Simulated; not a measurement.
# TiTe (Pm-3m): further runs

The runs below take TiTe through density of states, electric field gradients, with PBE.

Program: an electronic-structure code. These are calculated values, not measurements. Logs are shortened: lines on timing, memory, paths and dates and some standing lists are left out, and cuts for length are marked.

**1. Starting point**

The structure is cubic, space group Pm-3m (No. 221). The conventional cell has a = 3.631 Å, b = 3.631 Å, c = 3.631 Å, α = 90.00°, β = 90.00°, γ = 90.00°. Ti (site symmetry m-3m) has 8 Te at 3.14 Å as nearest neighbours. Te (site symmetry m-3m) has 8 Ti at 3.14 Å as nearest neighbours.

The cell comes from a database or a generator and needn't be the stable form of this composition.

**2. Density of states, PBE**

input.yaml reads:

```yaml
crystal:
  lattice:
    - [3.63109312, 0.0, 0.0]
    - [0.0, 3.63109312, 0.0]
    - [0.0, 0.0, 3.63109312]
  atoms:
    - { symbol: Ti, position: [0.0, 0.0, 0.0] }
    - { symbol: Te, position: [0.5, 0.5, 0.5] }
kpoints:
  mp_grid: { grid: [7, 7, 7] }
scf:
  occupations: { method: fermi_dirac, width: 0.05 }
hamiltonian:
  xc: pbe
  pseudopotentials: { kind: all_electron, datasets: crystal }
output:
  forces: true
  stress: true
  eigenvalues: true
  dos: { projected: false, de: 0.1, e_range: [-14, 10] }
```

Potentials or basis: all-electron PAW datasets made for the crystal.

Launch:

```sh
$ dft run input.yaml --threads 1 --pin off --max-ram 3072MiB --backend cpu --events-out ev --progress --plain --runs-dir out
```

The program printed:

```text
Warning: RAYON_NUM_THREADS=1 ignored (pool sized by the plan → 1); use --threads N
hamiltonian.pseudopotentials.datasets: crystal makes datasets for this crystal and solves the spheres of its atoms anew in each pass: cutoff 240.0 eV, the density's 960.0 eV; for an error of 0.50 meV an atom under PBE, 1.0 meV for the cell; an energy difference from a run of another recipe may be off by several times the error for the cell, under r2SCAN by more, where some 0.1 meV an atom stays at smaller errors; Ti in spheres of 1.376 Å, 12 of its electrons in bands; Te in spheres of 1.376 Å, 16 of its electrons in bands
band count auto-derived: 20 (N_el = 28.0; filled up to band 14; 18 by the electrons, moments and atoms)
Engine: dft, aarch64-unknown-linux-gnu
Pseudopotentials: kind: all_electron
Pseudopotential: Ti, paw, valence charge 12, recommended cutoff 240 eV (normal), crystal/all_electron/pbe/scalar/gaussian/Ti, Koelling and Harmon's equation, gaussian nucleus
Pseudopotential: Te, paw, valence charge 16, recommended cutoff 240 eV (normal), crystal/all_electron/pbe/scalar/gaussian/Te, Koelling and Harmon's equation, gaussian nucleus
Functional definition: PBE
  parameter kappa = 0.804
  parameter beta = 0.06672455060314922
  exchange = pbe_x(kappa = kappa, mu = beta*pi^2/3)
  correlation = pbe_c(beta = beta)
Crystal: 2 atoms, lattice volume = 47.875 Å³
Basis set: ecut = 240 eV, 437 PW (Γ), exchange–correlation on 40×40×40 points (8 copies of the dense FFT grid, shifted against one another)
Bands: 20, of which v1, the nominal top of the filled ones, is band 14 counted from 1 (13 counted from 0)
Symmetry: 48 space group operations
Space group: Pm-3m (ITA 221), of the structure as read, at distance tolerance 3.6e-5 Å
k-points: 20 of 343
Non-local potential: Ti, projectors of the file, l = 0: 2, l = 1: 2, l = 2: 2
Non-local potential: Te, projectors of the file, l = 0: 1, l = 1: 1, l = 2: 2
PAW form: soft (Blöchl's): semilocal exchange-correlation on the pseudo side does not see the compensation charge
PAW one-centre angular grid: Ti, 590 points (default); XC on its mesh's 1951 points in the sphere
PAW one-centre angular grid: Te, 590 points (default); XC on its mesh's 1857 points in the sphere
Initial density: superposition of atomic densities (neutral atoms: chi_scale 0, normalization atom)
Initial wavefunctions: pseudopotential atomic-orbital guess
Functional: x = pbe(κ = 0.804, μ = 0.2195149727645171), c = pbe(β = 0.06672455060314922)
iter 1 solved again at ethr=4.11e-4 eV; its pass at ethr=1.00e-1 eV (dr2=1.15e-1 eV) is discarded
SCF iter   1: F=—  HF=-208118.250681 eV  |F-HF|=—  |Δ(HF+E_count)|=         —  Δρ=1.88e-2  dr2=1.26e-1  ethr=4.11e-4  ⟨swp⟩=4.2  Hψ=2151  notcnv=0
preconditioner: auto → Kerker (q_TF=auto, 2.495 Å⁻¹)  [metal: Δε(μ)=0.034 eV  Ē_g=6.853 eV  σ=0.050 eV  W_gap=0.16  n_scr=18 (ndim 8)  ℏωp=17.0 eV  f_vac=0.000  D(μ)=1.98/eV (n_scr^D=18)]
SCF iter   2: F=—  HF=-208118.245521 eV  |F-HF|=—  |Δ(HF+E_count)|=   5.16e-3  Δρ=1.23e-2  dr2=6.15e-2  ethr=4.11e-4  ⟨swp⟩=3.6  Hψ=943  notcnv=0
SCF iter   3: F=—  HF=-208118.256439 eV  |F-HF|=—  |Δ(HF+E_count)|=   1.09e-2  Δρ=6.32e-3  dr2=2.00e-2  ethr=2.19e-4  ⟨swp⟩=3.0  Hψ=1003  notcnv=0
SCF iter   4: F=—  HF=-208118.249780 eV  |F-HF|=—  |Δ(HF+E_count)|=   6.66e-3  Δρ=2.17e-3  dr2=2.66e-3  ethr=7.13e-5  ⟨swp⟩=3.5  Hψ=916  notcnv=0
SCF iter   5: F=—  HF=-208118.250496 eV  |F-HF|=—  |Δ(HF+E_count)|=   7.16e-4  Δρ=8.03e-4  dr2=3.85e-4  ethr=9.51e-6  ⟨swp⟩=3.0  Hψ=794  notcnv=0
SCF iter   6: F=—  HF=-208118.250396 eV  |F-HF|=—  |Δ(HF+E_count)|=   9.93e-5  Δρ=3.94e-4  dr2=1.03e-4  ethr=1.37e-6  ⟨swp⟩=2.5  Hψ=854  notcnv=0
SCF iter   7: F=—  HF=-208118.250374 eV  |F-HF|=—  |Δ(HF+E_count)|=   2.22e-5  Δρ=2.25e-4  dr2=3.63e-5  ethr=3.68e-7  ⟨swp⟩=3.9  Hψ=801  notcnv=0
SCF iter   8: F=—  HF=-208118.250369 eV  |F-HF|=—  |Δ(HF+E_count)|=   4.72e-6  Δρ=1.01e-4  dr2=7.84e-6  ethr=1.30e-7  ⟨swp⟩=2.0  Hψ=696  notcnv=0
iter 9 solved again at ethr=1.49e-10 eV; its pass at ethr=2.80e-8 eV (dr2=4.18e-8 eV) is discarded
SCF iter   9: F=—  HF=-208118.250368 eV  |F-HF|=—  |Δ(HF+E_count)|=   1.26e-6  Δρ=8.07e-6  dr2=4.03e-8  ethr=1.49e-10  ⟨swp⟩=3.8  Hψ=1559  notcnv=0
SCF iter  10: F=-208118.250368 eV  HF=-208118.250368 eV  |F-HF|=1.75e-9  |Δ(HF+E_count)|=   2.52e-8  Δρ=2.44e-6  dr2=3.45e-9  ethr=1.44e-10  ⟨swp⟩=3.6  Hψ=808  notcnv=0
SCF 1 converged in 10 iterations: F = -208118.250368 eV  dr2 = 3.45e-9
  Residual-converged pass: ⟨swp⟩=2.9  Hψ=686  notcnv=0  max |occ|·‖R‖ = 5.3e-6 eV (tolerance 5.3e-6 eV)  dr2=3.36e-9  dr2_onsite=9.90e-10  max |Δocc| = 1.7e-9
SCF converged after 10 iterations
Free energy (F): -208118.250368 eV
Harris-Foulkes:  -208118.250368 eV  (|F-HF|=1.75e-9)
Internal energy: -208118.234508 eV  (E = F + TS)
E sigma→0 (E₀):  -208118.242438 eV
Entropy (-TS):   -0.015860 eV (-7.930 meV/atom)
Past the cutoff: the bands carry plane waves up to 1.75 times it, of which those up to 1.5 times it add -0.000364 eV an atom, each by itself; the spheres take 0.000412 eV an atom off the energy for waves past 1.75 times it
By the cutoff:   a pressure is off by up to 0.007 GPa (1.2 times the spheres' own share and the shells' term, over an atom's volume, and 0.004 GPa: a bound that held against runs at twice the plane waves)
Past the cutoffs: a stress includes 0.0015 GPa for waves and charges beyond them, in addition to the slope of what the spheres take
In the spheres:  the bands' charges fall short by 3.9e-7 e at most (sound up to 1e-3)
Fermi energy:    13.525168 eV
--- Per-component energies (eV) ---
  E_band       = -356.517885
  E_kinetic    = 200.517808
  E_local      = -1817.700875  (includes V_loc(G=0)·N_el)
  E_nonlocal   = -148.824435
  E_hartree    = 899.023303
  E_xc         = -114.908058
  E_vxc        = -147.670817  (∫ρ·V_xc dr)
  E_paw        = -210673.150612  (= ΣΔE_a)
  E_vpaw       = -6638.636095  (= ΣTr[D̂ρ^β])
  E_ewald      = -2860.943855
  E_smearing   = -0.015860  (= −TS)
  E_closure    = 6397.752217  (closes the sum)
  Σ components = -208118.250368   (vs F -208118.250368, Δ=0.00e0)
  The terms above E_closure are by the made datasets' own strengths, without shells solved beside the bands.
--- Forces (eV/Å), atoms counted from 1 ---
  atom   1  Ti    -0.00000000     0.00000000     0.00000000
  atom   2  Te     0.00000000    -0.00000000    -0.00000000
  max |Σ_I F_I| component: 1.51e-30 eV/Å
--- Stress (GPa, compression-positive) ---
      -11.064723       0.000000       0.000000
        0.000000     -11.064723       0.000000
        0.000000       0.000000     -11.064723
  P = ⅓ Tr σ = -11.0647 GPa (-110.647 kbar)
--- Band table (eV; the first three rows and the last of 20) ---
  k-point 0: bands = ["-44.1094", "-23.7002", "-23.7002", "-23.6892", "-23.6892", "-23.6892", "-20.3394", "-20.3394", "-20.3394", "0.5288", "12.4268", "12.4268", "12.4268", "12.4353", "12.4353", "14.3786", "14.3786", "14.3786"]
  k-point 1: bands = ["-44.1090", "-23.7001", "-23.6976", "-23.6900", "-23.6900", "-23.6891", "-20.3465", "-20.3385", "-20.3385", "0.6953", "10.5846", "12.2899", "12.2899", "12.5174", "13.2465", "14.3921", "14.6828", "14.6828"]
  k-point 2: bands = ["-44.1080", "-23.7000", "-23.6918", "-23.6918", "-23.6918", "-23.6890", "-20.3626", "-20.3364", "-20.3364", "1.1309", "8.6015", "12.0464", "12.0464", "12.7170", "13.9837", "14.4228", "15.4117", "15.4117"]
  k-point 19: bands = ["-44.1032", "-23.6972", "-23.6972", "-23.6969", "-23.6800", "-23.6800", "-20.3650", "-20.3643", "-20.3643", "3.2584", "9.0005", "9.0005", "9.1714", "14.1995", "14.3503", "14.3503", "15.4347", "15.4347"]
```

Wall time 4.6 s (1 thread of Arm Neoverse V2, shared host); peak memory 0.41 GiB.

Results:

| Quantity | Value |
| --- | --- |
| Free energy | -208118.2504 eV |
| Pressure | -11.1 GPa |
| Band gap on the k mesh | none (metal or under the smearing width) |

States per cell in windows of 0.5 eV (zero at the Fermi level; states under -8 eV left out):
| from (eV) | total |
| --- | --- |
| -8.0 | 0.00 |
| -7.5 | 0.00 |
| -7.0 | 0.00 |
| -6.5 | 0.02 |
| -6.0 | 0.23 |
| -5.5 | 0.50 |
| -5.0 | 0.96 |
| -4.5 | 0.62 |
| -4.0 | 0.63 |
| -3.5 | 0.48 |
| -3.0 | 0.54 |
| -2.5 | 0.59 |
| -2.0 | 0.77 |
| -1.5 | 0.66 |
| -1.0 | 0.60 |
| -0.5 | 1.34 |
| 0.0 | 1.51 |
| 0.5 | 2.18 |
| 1.0 | 1.91 |
| 1.5 | 1.00 |
| 2.0 | 1.38 |
| 2.5 | 0.44 |
| 3.0 | 0.47 |
| 3.5 | 0.42 |
| 4.0 | 0.60 |
| 4.5 | 0.44 |
| 5.0 | 0.23 |
| 5.5 | 0.63 |
| 6.0 | 0.55 |
| 6.5 | 0.28 |
| 7.0 | 0.02 |
| 7.5 | 0.00 |

Caveat: the program warned that the printed levels may be off, so bands, gaps and densities of states are rough; the density of states is complete only up to the lowest level of the last band computed.

**3. Electric field gradients, PBE**

Edit input.yaml of step 2 so:

```diff
@@ -19,2 +19,2 @@
   eigenvalues: true
-  dos: { projected: false, de: 0.1, e_range: [-14, 10] }
+  efg: {}
```

Potentials or basis: all-electron PAW datasets made for the crystal.

Launch:

```sh
$ dft run input.yaml --threads 1 --pin off --max-ram 3072MiB --backend cpu --events-out ev --progress --plain --runs-dir out
```

The program printed:

```text
Warning: RAYON_NUM_THREADS=1 ignored (pool sized by the plan → 1); use --threads N
hamiltonian.pseudopotentials.datasets: crystal makes datasets for this crystal and solves the spheres of its atoms anew in each pass: cutoff 240.0 eV, the density's 960.0 eV; for an error of 0.50 meV an atom under PBE, 1.0 meV for the cell; an energy difference from a run of another recipe may be off by several times the error for the cell, under r2SCAN by more, where some 0.1 meV an atom stays at smaller errors; Ti in spheres of 1.376 Å, 12 of its electrons in bands; Te in spheres of 1.376 Å, 16 of its electrons in bands
band count auto-derived: 20 (N_el = 28.0; filled up to band 14; 18 by the electrons, moments and atoms)
Te: output.efg is read without spin–orbit coupling, which moves field gradients at and beside such atoms by some per cent and up to a factor of two; PAW files take it under magnetization.noncollinear and magnetization.spin_orbit
Engine: dft, aarch64-unknown-linux-gnu
Pseudopotentials: kind: all_electron
Pseudopotential: Ti, paw, valence charge 12, recommended cutoff 240 eV (normal), crystal/all_electron/pbe/scalar/gaussian/Ti, Koelling and Harmon's equation, gaussian nucleus
Pseudopotential: Te, paw, valence charge 16, recommended cutoff 240 eV (normal), crystal/all_electron/pbe/scalar/gaussian/Te, Koelling and Harmon's equation, gaussian nucleus
Functional definition: PBE
  parameter kappa = 0.804
  parameter beta = 0.06672455060314922
  exchange = pbe_x(kappa = kappa, mu = beta*pi^2/3)
  correlation = pbe_c(beta = beta)
Crystal: 2 atoms, lattice volume = 47.875 Å³
Basis set: ecut = 240 eV, 437 PW (Γ), exchange–correlation on 40×40×40 points (8 copies of the dense FFT grid, shifted against one another)
Bands: 20, of which v1, the nominal top of the filled ones, is band 14 counted from 1 (13 counted from 0)
Symmetry: 48 space group operations
Space group: Pm-3m (ITA 221), of the structure as read, at distance tolerance 3.6e-5 Å
k-points: 20 of 343
Non-local potential: Ti, projectors of the file, l = 0: 2, l = 1: 2, l = 2: 2
Non-local potential: Te, projectors of the file, l = 0: 1, l = 1: 1, l = 2: 2
PAW form: soft (Blöchl's): semilocal exchange-correlation on the pseudo side does not see the compensation charge
PAW one-centre angular grid: Ti, 590 points (default); XC on its mesh's 1951 points in the sphere
PAW one-centre angular grid: Te, 590 points (default); XC on its mesh's 1857 points in the sphere
Initial density: superposition of atomic densities (neutral atoms: chi_scale 0, normalization atom)
Initial wavefunctions: pseudopotential atomic-orbital guess
Functional: x = pbe(κ = 0.804, μ = 0.2195149727645171), c = pbe(β = 0.06672455060314922)
iter 1 solved again at ethr=4.11e-4 eV; its pass at ethr=1.00e-1 eV (dr2=1.15e-1 eV) is discarded
SCF iter   1: F=—  HF=-208118.250681 eV  |F-HF|=—  |Δ(HF+E_count)|=         —  Δρ=1.88e-2  dr2=1.26e-1  ethr=4.11e-4  ⟨swp⟩=4.2  Hψ=2151  notcnv=0
preconditioner: auto → Kerker (q_TF=auto, 2.495 Å⁻¹)  [metal: Δε(μ)=0.034 eV  Ē_g=6.853 eV  σ=0.050 eV  W_gap=0.16  n_scr=18 (ndim 8)  ℏωp=17.0 eV  f_vac=0.000  D(μ)=1.98/eV (n_scr^D=18)]
SCF iter   2: F=—  HF=-208118.245521 eV  |F-HF|=—  |Δ(HF+E_count)|=   5.16e-3  Δρ=1.23e-2  dr2=6.15e-2  ethr=4.11e-4  ⟨swp⟩=3.6  Hψ=943  notcnv=0
SCF iter   3: F=—  HF=-208118.256439 eV  |F-HF|=—  |Δ(HF+E_count)|=   1.09e-2  Δρ=6.32e-3  dr2=2.00e-2  ethr=2.19e-4  ⟨swp⟩=3.0  Hψ=1003  notcnv=0
SCF iter   4: F=—  HF=-208118.249780 eV  |F-HF|=—  |Δ(HF+E_count)|=   6.66e-3  Δρ=2.17e-3  dr2=2.66e-3  ethr=7.13e-5  ⟨swp⟩=3.5  Hψ=916  notcnv=0
SCF iter   5: F=—  HF=-208118.250496 eV  |F-HF|=—  |Δ(HF+E_count)|=   7.16e-4  Δρ=8.03e-4  dr2=3.85e-4  ethr=9.51e-6  ⟨swp⟩=3.0  Hψ=794  notcnv=0
SCF iter   6: F=—  HF=-208118.250396 eV  |F-HF|=—  |Δ(HF+E_count)|=   9.93e-5  Δρ=3.94e-4  dr2=1.03e-4  ethr=1.37e-6  ⟨swp⟩=2.5  Hψ=854  notcnv=0
SCF iter   7: F=—  HF=-208118.250374 eV  |F-HF|=—  |Δ(HF+E_count)|=   2.22e-5  Δρ=2.25e-4  dr2=3.63e-5  ethr=3.68e-7  ⟨swp⟩=3.9  Hψ=801  notcnv=0
SCF iter   8: F=—  HF=-208118.250369 eV  |F-HF|=—  |Δ(HF+E_count)|=   4.72e-6  Δρ=1.01e-4  dr2=7.84e-6  ethr=1.30e-7  ⟨swp⟩=2.0  Hψ=696  notcnv=0
iter 9 solved again at ethr=1.49e-10 eV; its pass at ethr=2.80e-8 eV (dr2=4.18e-8 eV) is discarded
SCF iter   9: F=—  HF=-208118.250368 eV  |F-HF|=—  |Δ(HF+E_count)|=   1.26e-6  Δρ=8.07e-6  dr2=4.03e-8  ethr=1.49e-10  ⟨swp⟩=3.8  Hψ=1559  notcnv=0
SCF iter  10: F=-208118.250368 eV  HF=-208118.250368 eV  |F-HF|=1.75e-9  |Δ(HF+E_count)|=   2.52e-8  Δρ=2.44e-6  dr2=3.45e-9  ethr=1.44e-10  ⟨swp⟩=3.6  Hψ=808  notcnv=0
SCF 1 converged in 10 iterations: F = -208118.250368 eV  dr2 = 3.45e-9
  Residual-converged pass: ⟨swp⟩=2.9  Hψ=686  notcnv=0  max |occ|·‖R‖ = 5.3e-6 eV (tolerance 5.3e-6 eV)  dr2=3.36e-9  dr2_onsite=9.90e-10  max |Δocc| = 1.7e-9
SCF converged after 10 iterations
Free energy (F): -208118.250368 eV
Harris-Foulkes:  -208118.250368 eV  (|F-HF|=1.75e-9)
Internal energy: -208118.234508 eV  (E = F + TS)
E sigma→0 (E₀):  -208118.242438 eV
Entropy (-TS):   -0.015860 eV (-7.930 meV/atom)
Past the cutoff: the bands carry plane waves up to 1.75 times it, of which those up to 1.5 times it add -0.000364 eV an atom, each by itself; the spheres take 0.000412 eV an atom off the energy for waves past 1.75 times it
By the cutoff:   a pressure is off by up to 0.007 GPa (1.2 times the spheres' own share and the shells' term, over an atom's volume, and 0.004 GPa: a bound that held against runs at twice the plane waves)
Past the cutoffs: a stress includes 0.0015 GPa for waves and charges beyond them, in addition to the slope of what the spheres take
In the spheres:  the bands' charges fall short by 3.9e-7 e at most (sound up to 1e-3)
Fermi energy:    13.525168 eV
--- Per-component energies (eV) ---
  E_band       = -356.517885
  E_kinetic    = 200.517808
  E_local      = -1817.700875  (includes V_loc(G=0)·N_el)
  E_nonlocal   = -148.824435
  E_hartree    = 899.023303
  E_xc         = -114.908058
  E_vxc        = -147.670817  (∫ρ·V_xc dr)
  E_paw        = -210673.150612  (= ΣΔE_a)
  E_vpaw       = -6638.636095  (= ΣTr[D̂ρ^β])
  E_ewald      = -2860.943855
  E_smearing   = -0.015860  (= −TS)
  E_closure    = 6397.752217  (closes the sum)
  Σ components = -208118.250368   (vs F -208118.250368, Δ=0.00e0)
  The terms above E_closure are by the made datasets' own strengths, without shells solved beside the bands.
--- Forces (eV/Å), atoms counted from 1 ---
  atom   1  Ti    -0.00000000     0.00000000     0.00000000
  atom   2  Te     0.00000000    -0.00000000    -0.00000000
  max |Σ_I F_I| component: 1.51e-30 eV/Å
--- Stress (GPa, compression-positive) ---
      -11.064723       0.000000       0.000000
        0.000000     -11.064723       0.000000
        0.000000       0.000000     -11.064723
  P = ⅓ Tr σ = -11.0647 GPa (-110.647 kbar)
--- PAW observables at the nuclei: V_zz in 10²¹ V/m², potentials from the cell's mean, atoms counted from 1 ---
  atom   1  Ti V_zz =    -0.000000   η = 0.0000   by run symmetry: forbidden
            electrostatic potential = -2529.498104 V   contact ρ = 56825.631350 e/Å³
  atom   2  Te V_zz =    +0.000000   η = 0.0000   by run symmetry: forbidden
            electrostatic potential = -8649.896296 V   contact ρ = 1468574.170938 e/Å³
--- Band table (eV; the first three rows and the last of 20) ---
  k-point 0: bands = ["-44.1094", "-23.7002", "-23.7002", "-23.6892", "-23.6892", "-23.6892", "-20.3394", "-20.3394", "-20.3394", "0.5288", "12.4268", "12.4268", "12.4268", "12.4353", "12.4353", "14.3786", "14.3786", "14.3786"]
  k-point 1: bands = ["-44.1090", "-23.7001", "-23.6976", "-23.6900", "-23.6900", "-23.6891", "-20.3465", "-20.3385", "-20.3385", "0.6953", "10.5846", "12.2899", "12.2899", "12.5174", "13.2465", "14.3921", "14.6828", "14.6828"]
  k-point 2: bands = ["-44.1080", "-23.7000", "-23.6918", "-23.6918", "-23.6918", "-23.6890", "-20.3626", "-20.3364", "-20.3364", "1.1309", "8.6015", "12.0464", "12.0464", "12.7170", "13.9837", "14.4228", "15.4117", "15.4117"]
  k-point 19: bands = ["-44.1032", "-23.6972", "-23.6972", "-23.6969", "-23.6800", "-23.6800", "-20.3650", "-20.3643", "-20.3643", "3.2584", "9.0005", "9.0005", "9.1714", "14.1995", "14.3503", "14.3503", "15.4347", "15.4347"]
```

Wall time 4.6 s (1 thread of Arm Neoverse V2, shared host); peak memory 0.41 GiB.

What came out:

```
Free energy            : -208118.2504 eV
Pressure               : -11.1 GPa
Band gap on the k mesh : none (metal or under the smearing width)
```

Levels at points of the mesh, in eV from the Fermi level:
```csv
k point,band 10,band 11,band 12,band 13,band 14,band 15,band 16,band 17,band 18
"(0.00, 0.00, 0.00)",-13.00,-1.10,-1.10,-1.10,-1.09,-1.09,0.85,0.85,0.85
```
